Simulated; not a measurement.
# Calculated core-level photoemission for SnS

Cell: a structure deposited in the COD, ions relaxed with PBE at fixed cell, repeated to a supercell; a hole's nearest image is 8.2 Å away.

Space group Fm-3m (No. 225); a = 5.8000 Å.

```
site  Wyckoff  site symmetry       x       y       z
 Sn1       4b           m-3m  0.5000  0.5000  0.5000
  S9       4a           m-3m  0.0000  0.0000  0.0000
```

One atom of each set is listed; the run and its k-mesh use a cell of 16 atoms with edges of 8.20, 8.20, 8.20 Å.

Method: Kohn–Sham DFT, PBE, plane waves and PAW, scalar-relativistic, 420 eV cutoff, Γ-centred 3×3×3 k-points, fixed occupations.

Each value is a total-energy difference between the cell with one core hole and the ground state (ΔSCF), counted from the top of the valence band. The cell with the hole is spin-polarised, as the shell with the hole is left with one unpaired spin. The periodic images are corrected with the calculated ε∞ = 42.64.

Question: Give the Sn 3d, S 2p lines of each distinct site.

Answer: 

```
 line  atom     first shell  E_B (eV)  j = l + ½ / j = l − ½ (eV)
Sn 3d     1   6 S at 2.90 Å     485.2               481.8 / 490.2
 S 2p     9  6 Sn at 2.90 Å     161.5               161.1 / 162.3
```

For p, d and f shells E_B is the weighted mean of the two lines, whose splitting comes from the free atom's Dirac orbitals.

The program doubts some values: the cell is too small to check the potential alignment. Absolute PBE values can be off by an eV or more, and the 3d and 4f lines of heavy atoms by several eV. Multiplets, satellites and widths aren't calculated.

The run took 43 s of wall time (43 s of CPU time) and 1.1 GiB at its peak, on 1 thread of Intel Xeon Platinum 8488C (Sapphire Rapids) (x86_64; 16 cores open to the job, memory cap 3.0 GiB, no GPU), a shared host with a load of 0.3 a core.
